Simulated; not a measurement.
# EuSe (WC type): a single-point run

Wanted: a converged single-point run for EuSe (WC type), and a check of what comes out. The structure is shown as the input types it.

Method: DFT PBE, scalar-relativistic, plane waves, PAW.

2 further runs of the same task are left out: 1 that didn't finish, 1 set aside as unsound or not needed. Runs told in other sessions of the task aren't counted.

### 1 The starting structure

It takes space group P-6m2 (No. 187, hexagonal). The conventional cell has a = 4.181 Å, b = 4.181 Å, c = 3.861 Å, α = 90.00°, β = 90.00°, γ = 120.00°. Eu (site symmetry -6m2) has 6 Se at 3.09 Å in its first shell of neighbours. Around Se (site symmetry -6m2) lie 6 Eu at 3.09 Å.

Coordinates:

```
CELL_PARAMETERS angstrom
4.18098 0.00000 0.00000
-2.09049 3.62083 0.00000
0.00000 0.00000 3.86082
ATOMIC_POSITIONS crystal
Eu 0.00000 0.00000 0.00000
Se 0.66667 0.33333 0.50000
```

### 2 Running it

input.yaml

```yaml
crystal:
  lattice:
    - [4.180976344632, 0.0, 0.0]
    - [-2.090488172316, 3.620831727073, 0.0]
    - [0.0, 0.0, 3.8608232693]
  atoms:
    - { symbol: Eu, position: [-3.700743415525e-17, 0.0, 0.0], spin: 7.0 }
    - { symbol: Se, position: [0.6666666666667, 0.3333333333333, 0.5] }
basis:
  ecutwfc: 420
  ecutrho_ratio: 4
kpoints:
  mp_grid: { grid: [10, 10, 8] }
hamiltonian:
  xc: pbe
scf:
  occupations: { method: gaussian, width: 0.05 }
  mixing: { algorithm: anderson, beta: 0.001, ndim: 1 }
  max_iter: 60
output:
  forces: true
  stress: true
magnetization:
  spin_polarized: true
```

Command:

```
dft run input.yaml --threads 2 --pin off --max-ram 2662MiB --backend cpu --events-out ev --progress --plain --runs-dir out
```

**Question.** How will this run end, and is anything wrong with its input?

The program finished normally, with warnings (stability check not made). That alone doesn't make the input a sound one.

Look at the input: scf.mixing.algorithm is anderson; scf.mixing.beta is 0.001; scf.mixing.ndim is 1. The risk: mixing too weak. The residual crept for many cycles and then fell at once, which so weak a step can't do by itself: the program changed its mixing. Several mixing settings were changed at once, so this run can't tell how much each is to blame.

To check: delete scf.mixing.algorithm, scf.mixing.beta and scf.mixing.ndim (the default then holds).

Time and hardware: of two timed runs behind this (inputs of 2 atoms), the shorter needed 61 s of wall time and the longer 80 s, on 2 threads of Arm Neoverse V1. The hosts were shared, so the times are rough. The program was a development build.
